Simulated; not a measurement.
# ThPb3 (AuCu3 type): zero-pressure volume and bulk modulus with RPBE + D4

One table from this session's results is given with a row withheld; the runs are named, their logs left out.

Method: DFT RPBE + D4, scalar-relativistic, plane waves, PAW.

### The structure to begin with

Symmetry: Pm-3m, No. 221, cubic system. Conventional cell: a = 4.855 Å, b = 4.855 Å, c = 4.855 Å, α = 90.00°, β = 90.00°, γ = 90.00°. Th (site symmetry m-3m) is surrounded by 12 Pb at 3.43 Å. Pb (site symmetry 4/mmm) has 4 Th at 3.43 Å and 8 Pb at 3.43 Å as nearest neighbours.

Structure file:

```cif
data_structure
_symmetry_space_group_name_H-M 'P 1'
_symmetry_Int_Tables_number 1
_cell_length_a 4.8550
_cell_length_b 4.8550
_cell_length_c 4.8550
_cell_angle_alpha 90.000
_cell_angle_beta 90.000
_cell_angle_gamma 90.000
_cell_volume 114.44
loop_
_atom_site_label
_atom_site_type_symbol
_atom_site_fract_x
_atom_site_fract_y
_atom_site_fract_z
_atom_site_occupancy
Th1 Th 0.00000 0.00000 0.00000 1
Pb1 Pb 0.00000 0.50000 0.50000 1
Pb2 Pb 0.50000 0.50000 0.00000 1
Pb3 Pb 0.50000 0.00000 0.50000 1
```

At PBE, an earlier run found 2.52 GPa for this cell of 28.609 Å³/atom (6×6×6 mesh), metallic.

The first run:

Input file input.yaml:

```yaml
crystal:
  lattice:
    - [4.8549982128, 0.0, 0.0]
    - [0.0, 4.8549982128, 0.0]
    - [0.0, 0.0, 4.8549982128]
  atoms:
    - { symbol: Th, position: [0.0, 0.0, 0.0] }
    - { symbol: Pb, position: [0.0, 0.5, 0.5] }
    - { symbol: Pb, position: [0.5, 0.5, 0.0] }
    - { symbol: Pb, position: [0.5, 0.0, 0.5] }
basis:
  ecutwfc: 420
  ecutrho_ratio: 4
kpoints:
  mp_grid: { grid: [6, 6, 6] }
hamiltonian:
  xc: rpbe
  dispersion: d4
scf:
  occupations: { method: gaussian, width: 0.05 }
output:
  forces: true
  stress: true
  eigenvalues: true
```

Command:

```sh
> dft run input.yaml --threads 4 --pin off --max-ram 6144MiB --backend cpu --events-out ev --progress --plain --runs-dir out
```

Steps of the session up to this table: At the given cell; Stepping to 28.495 Å³/atom; Stepping to 28.560 Å³/atom; Volume × 0.98 of the new zero; Volume × 1.02 of the new zero; Volume × 0.96 of the new zero; Volume × 1.04 of the new zero.

One table of the session follows, with a row left open; its other results are not shown here.

It belongs to the step «Energy and pressure against volume». 

```
volume (Å³/atom)  energy (meV/atom)  pressure (GPa)
          27.418               9.45            2.83
          27.989                  ?               ?
          28.560               0.00            0.00
          29.131               2.20           -1.18
          29.702               8.36           -2.24
```

Q: Estimate the row for volume (Å³/atom) = 27.989 from the others.

Worked estimate for «energy (meV/atom)». A straight line through the neighbours (27.418, 9.45) and (28.560, 0.00) gives 9.45 + (0.00 − 9.45) × (27.989 − 27.418) / (28.560 − 27.418) = 4.72; a parabola fitted to 3 rows on both sides gives 2.42.

The run gave: energy (meV/atom): 2.22; pressure (GPa): 1.33. In «energy (meV/atom)» the line misses by +2.50 and the parabola by +0.20.

Cost: 8 of the runs behind this (inputs of 4 atoms) took 1.4 to 1.6 s of wall time each (median 1.6 s), on 4 threads of Arm Neoverse V1. For example: PBE single point, 1.4 s. The hosts were shared, and the program was a development build.
